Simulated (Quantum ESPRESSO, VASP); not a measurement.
Given: the input of a run of Quantum ESPRESSO 7.5 on Ga3Mo3Cl. The cell comes from a database or a generator and needn't be the stable form of this composition.

The input pw.in:

```
&CONTROL
  calculation = 'scf'
  prefix = 'pwscf'
  outdir = './tmp'
  pseudo_dir = './pseudo'
  tprnfor = .true.
  tstress = .true.
  disk_io = 'nowf'
/
&SYSTEM
  ibrav = 0
  nat = 7
  ntyp = 3
  ecutwfc = 70
  ecutrho = 560
  nbnd = 57
  occupations = 'smearing'
  smearing = 'fd'
  degauss = 0.00367493
/
&ELECTRONS
  conv_thr = 1.4d-09
  electron_maxstep = 120
  mixing_beta = 0.5
/
ATOMIC_SPECIES
Ga    69.7230 Ga.pbe-dn-kjpaw_psl.1.0.0.UPF
Mo    95.9500 Mo_ONCV_PBE-1.0.oncvpsp.upf
Cl    35.4500 cl_pbe_v1.4.uspp.F.UPF
CELL_PARAMETERS angstrom
   4.8202472900    0.0000000000    0.0000000000
   0.0000000000    4.8202472900    0.0000000000
   0.0000000000    0.0000000000    4.8202472900
ATOMIC_POSITIONS crystal
Ga     0.0000000000    0.5000000000    0.0000000000
Ga     0.0000000000    0.0000000000    0.5000000000
Ga     0.5000000000    0.0000000000    0.0000000000
Mo     0.5000000000    0.0000000000    0.5000000000
Mo     0.5000000000    0.5000000000    0.0000000000
Mo     0.0000000000    0.5000000000    0.5000000000
Cl     0.5000000000    0.5000000000    0.5000000000
K_POINTS automatic
6 6 6 0 0 0
```

Potentials or basis: SSSP 1.3 efficiency PBE.

Run with:

```bash
$ OMP_NUM_THREADS=1 pw.x -in pw.in > pw.out
```

Question: Set up the same calculation for VASP 6.6.1. Potentials or basis there: PBE PAW files Cl, Ga_d, Mo_sv, 520 eV.

Answer: As run (cutoffs and basis follow the program's own potentials, and thresholds, step limits or extra output files can differ):

The input INCAR:

```
PREC = Accurate
ENCUT = 520
EDIFF = 1E-7
ISMEAR = -1
SIGMA = 0.05
LREAL = False
LASPH = True
NELM = 80
ALGO = Normal
ISIF = 2
LWAVE = False
LCHARG = False
GGA = PE
NBANDS = 53
```

Contents of KPOINTS:

```
regular mesh
0
Gamma
  6 6 6
```

POSCAR

```
Ga3Mo3Cl
1.0
    4.8202472900      0.0000000000      0.0000000000
    0.0000000000      4.8202472900      0.0000000000
    0.0000000000      0.0000000000      4.8202472900
Ga Mo Cl
3 3 1
Direct
    0.0000000000      0.5000000000      0.0000000000
    0.0000000000      0.0000000000      0.5000000000
    0.5000000000      0.0000000000      0.0000000000
    0.5000000000      0.0000000000      0.5000000000
    0.5000000000      0.5000000000      0.0000000000
    0.0000000000      0.5000000000      0.5000000000
    0.5000000000      0.5000000000      0.5000000000
```

Potentials or basis: VASP PAW PBE potentials, release 64 (Ga_d, Mo_sv, Cl).

Launch:

```console
$ cat potpaw_PBE.64/Ga_d/POTCAR potpaw_PBE.64/Mo_sv/POTCAR potpaw_PBE.64/Cl/POTCAR > POTCAR
$ mpirun -np 1 vasp_std > vasp.out
```

Both were run:

|  | Quantum ESPRESSO | VASP |
| --- | --- | --- |
| Pressure | 22.9 GPa | 23.8 GPa |

The cell lies far from this level's equilibrium.

Pressure is positive in compression.

Wall times: PBE single point in Quantum ESPRESSO, 2.4 min on one thread of AMD EPYC 9R45 (Zen 5). The times give a sense of scale, and aren't a controlled comparison. The hosts were shared, so the times are rough.
